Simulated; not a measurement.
AlCu (rocksalt type), DFT, PBE, all-electron LAPW, scalar-relativistic, on 1 thread of Intel(R) Xeon(R) 6975P-C (Granite Rapids) (shared host).

Command: `dft run input.yaml --threads 1 --pin off --max-ram 3584MiB --backend cpu --events-out ev --progress --plain --runs-dir out`

```yaml
crystal:
  lattice:
    - [0.0, 2.4651161329, 2.4651161329]
    - [2.4651161329, 0.0, 2.4651161329]
    - [2.4651161329, 2.4651161329, 0.0]
  atoms:
    - { symbol: Cu, position: [0.0, 0.0, 0.0] }
    - { symbol: Al, position: [0.5, 0.5, 0.5] }
kpoints:
  mp_grid: { grid: [14, 14, 14] }
scf:
  occupations: { method: fermi_dirac, width: 0.05 }
hamiltonian:
  xc: pbe
  pseudopotentials: { kind: all_electron, lapw: { basis_error: 0.0005 } }
output:
  forces: true
  stress: true
  eigenvalues: true
relax:
  f_tol: 0.005
  max_steps: 12
  cell: { p_target: 6.8, stress_tol: 0.03 }
```

**Question.** How large is the problem that the program sets up?

**Answer.** 104 irreducible k-points, 339 plane waves at Γ, 19 bands.

**Question.** About how long does it take?

**Answer.** 17 s of wall time for 14 SCF iterations over 1 geometries. Times on shared machines scatter by tens of per cent.
